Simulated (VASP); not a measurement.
Crystal: Si3As.

```
CELL_PARAMETERS angstrom
4.20225 0.00000 0.00000
-2.10113 3.63926 0.00000
0.00000 0.00000 4.48736
ATOMIC_POSITIONS crystal
Si 0.00000 0.00000 0.50000
Si 0.33333 0.66667 0.00000
Si 0.66667 0.33333 0.00000
As 0.00000 0.00000 0.00000
```

The cell was built by a generator and needn't be a form met in nature.

The cell isn't the ideal one: species swapped into the Li3N type (P6/mmm, No. 191).

| Property | Result |
| --- | --- |
| Program | VASP 6.6.1 |
| Task | relaxation of cell and atoms |
| Functional | PBE |
| Potentials or basis | VASP PAW PBE potentials, release 64 (Si, As) |
| Cutoff | 600 eV |
| k mesh | 6 × 6 × 4 |
| Occupations | gaussian, width 0.1 eV |
| Spin | no spin polarisation |

At the start: pressure 25.3 GPa; volume 17.16 Å³/atom.

Question: Where does the relaxation end?

Answer: Over 6 steps the energy falls by 383.1 meV/atom and the volume is 23.41 Å³/atom (+36.4 %); space group P6/mmm (No. 191, to 0.05 Å).

The path:
```csv
step,energy change (eV),largest force (eV/Å),pressure (GPa),volume (Å³)
1,0.0000,0.0000,25.30,68.63
2,-1.4347,0.0000,-2.88,99.20
3,-1.4944,0.0000,0.50,92.11
4,-1.4954,0.0000,0.05,92.93
5,-1.5324,0.0000,-0.20,93.61
6,-1.5325,0.0000,-0.21,93.64
```

Final structure:
```
CELL_PARAMETERS angstrom
4.70749 0.00000 0.00000
-2.35375 4.07681 0.00000
0.00000 0.00000 4.87907
ATOMIC_POSITIONS crystal
Si 0.00000 0.00000 0.50000
Si 0.33333 0.66667 0.00000
Si 0.66667 0.33333 0.00000
As 0.00000 0.00000 0.00000
```

Caveat: the volume moved by over 15 % at a fixed basis, so the end points are rough.

Time and hardware: the PBE cell relaxation behind this (4 atoms in its input) took 97 s of wall time on one MPI rank of Intel Xeon Platinum 8488C (Sapphire Rapids). Command: `mpirun -np 1 vasp_std > vasp.out`. The host was shared with other jobs.
